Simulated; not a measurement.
## Migration barriers of anion vacancies in wurtzite crystals

Calculated with an electronic-structure code (density functional theory, PAW, plane waves); no spin–orbit coupling unless a column names it. Nudged elastic band with a climbing image, PBEsol, fixed supercells of 95 atoms, the single k point (¼, ¼, ¼) without its symmetry partners, no charge corrections. The last column is HSE06 on the PBEsol first end and highest image.

```tsv
crystal	atom that jumps	cell charge	moment (μB)	jump of the moving atom (Å)	barrier forward (eV)	barrier back (eV)	HSE06 forward (eV)
AlN	N	0	1.0	3.21 out of plane	3.43	3.43	3.77
AlN	N	+3	0 (no spin)	3.09 in plane	3.16	3.16	3.58
AlP	P	0	1.0	3.66 in plane	1.87	1.83	2.14
AlP	P	0	1.0	3.71 out of plane	2.71	2.71	3.16
BN	N	0	1.0	2.51 in plane	?	?	?
GaN	N	0	1.0	3.04 out of plane	3.27	3.31	–
GaN	N	0	1.0	3.18 in plane	2.64	2.63	–
GaN	N	+3	0 (no spin)	3.20 in plane	2.30	2.30	2.56
ZnO	O	0	0 (no spin)	3.06 out of plane	2.44	2.44	2.99
ZnO	O	+2	0 (no spin)	3.19 in plane	1.38	1.38	1.55
```

Estimate the barrier for the jump of N in BN (anion vacancy, charge 0).

The run gave 5.27 eV forward and 5.26 eV back, HSE06 5.48 eV forward.

With an assumed attempt frequency of 10¹³ per second, and taking the larger of each row's two barriers, how often does the easiest jump occur at 300 K and at 1000 K?

O in ZnO (q = +2), 1.38 eV: 10¹³·exp(−1.38/0.02585) ≈ 7e-11 and 10¹³·exp(−1.38/0.08617) ≈ 1e+06 per second.

Each band follows one chosen jump, which needn't be the easiest path; unequal barriers mean that the two ends are different sites or relaxed differently. The one k point singles out an axis, so ends can be distorted along it. These are migration barriers alone; diffusion also needs the defect to form.

Nitrogen in BN faces by far the highest barrier, 5.27 eV, although its jump is the shortest, so distance alone doesn't set the cost. The moving anion must break strong bonds and squeeze past cations in a compact, stiff lattice. The longer, softer bonds of AlP probably explain why its barriers lie below those of the neutral nitrides for the same type of jump.

In neutral AlP and GaN, the in-plane jump is easier than the out-of-plane one. Only GaN isolates the effect of charge: for in-plane jumps, the forward barrier falls from 2.64 to 2.30 eV at +3. Emptying the vacancy states probably lets the neighbouring cations relax outward and open the path. In AlN and ZnO, direction changes together with charge, so their lower barriers can't be assigned to either alone.

HSE06 raises every barrier it was applied to, which would make the estimated ZnO jump rate slower still. That rate applies only to the +2 vacancy, whose share depends on the Fermi level.

Run times: 9 of the runs behind this (PBEsol path search; inputs of 95 atoms) took 27 s to 7.5 min of wall time each (median 79 s), on one NVIDIA GB200 or H100 GPU, with 4 to 8 threads of AMD EPYC 7R13 or Arm Neoverse V2. Launch command of the longest: `dft run in.yaml --threads 4 --pin off --max-ram 42750MiB --runs-dir r --events-out ev --progress --plain --backend cuda --devices 0, --max-vram 37GiB`. The hosts were shared, so the times are rough. The program was a development build.
